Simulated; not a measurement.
Single points with r2SCAN, PAW, spin-restricted, at the geometries given.

**Question.** Which of them gave these results: no gap, pressure -12.1 GPa, largest force 0.00 eV/Å, largest positive Bader charge +0.78 e?
A.
HfH2 (500 eV, 9×9×9 mesh on the cell that ran, as a rule the primitive one, fermi-dirac 0.1 eV)
Space group Fd-3m:1 (No. 227). a = 6.744 Å, b = 6.744 Å, c = 6.744 Å, α = 90.00°, β = 90.00°, γ = 90.00°
```json
{"atom": "H", "site": "16c", "symmetry": ".-3m", "x": "0.1250", "y": "0.1250", "z": "0.1250"}
{"atom": "Hf", "site": "8b", "symmetry": "-43m", "x": "0.0000", "y": "0.0000", "z": "0.5000"}
```
B.
GaSe (500 eV, 8×8×2 mesh on the cell that ran, as a rule the primitive one, fermi-dirac 0.1 eV)
```
Ga Se
1.0
     1.88689    3.26819    0.00000
    -1.88689    3.26819    0.00000
     0.00000    0.00000   16.31619
Ga Se
4 4
Direct
  0.33333 0.33333 0.17000
  0.66667 0.66667 0.67000
  0.33333 0.33333 0.33000
  0.66667 0.66667 0.83000
  0.33333 0.33333 0.60000
  0.66667 0.66667 0.10000
  0.33333 0.33333 0.90000
  0.66667 0.66667 0.40000
```
C.
Rb2TiCl6 (500 eV, 5×5×5 mesh on the cell that ran, as a rule the primitive one, fermi-dirac 0.1 eV)
```cif
data_structure
_symmetry_space_group_name_H-M 'Fm-3m'
_symmetry_Int_Tables_number 225
_cell_length_a 10.2378
_cell_length_b 10.2378
_cell_length_c 10.2378
_cell_angle_alpha 90.000
_cell_angle_beta 90.000
_cell_angle_gamma 90.000
_cell_volume 1073.05
loop_
_atom_site_label
_atom_site_type_symbol
_atom_site_symmetry_multiplicity
_atom_site_Wyckoff_symbol
_atom_site_fract_x
_atom_site_fract_y
_atom_site_fract_z
_atom_site_occupancy
Ti1 Ti 4 a 0.00000 0.00000 0.00000 1
Rb1 Rb 8 c 0.25000 0.75000 0.75000 1
Cl1 Cl 24 e 0.23000 0.00000 0.00000 1
```

**Answer.** A. The others gave Rb2TiCl6: gap 2.51 eV, -0.7 GPa; GaSe: gap 1.16 eV, -0.7 GPa.

Origins: Rb2TiCl6, a known structure type with other elements, at an estimated volume; GaSe, a known structure type with other elements, at an estimated volume; HfH2, a known structure type with other elements, at an estimated volume. Caveats for one or more cells: many states at the Fermi level without spin polarisation, so a magnetic state may lie lower.

Timing: 3 timed runs behind this (inputs of 6 to 9 atoms) needed 51 s to 2.1 min of wall time each, on one thread (processor not recorded). Launch command of the longest: `dft run input.yaml --threads 1 --pin off --max-ram 2560MiB --backend cpu --events-out ev --progress --plain --runs-dir out`. The program was a development build.
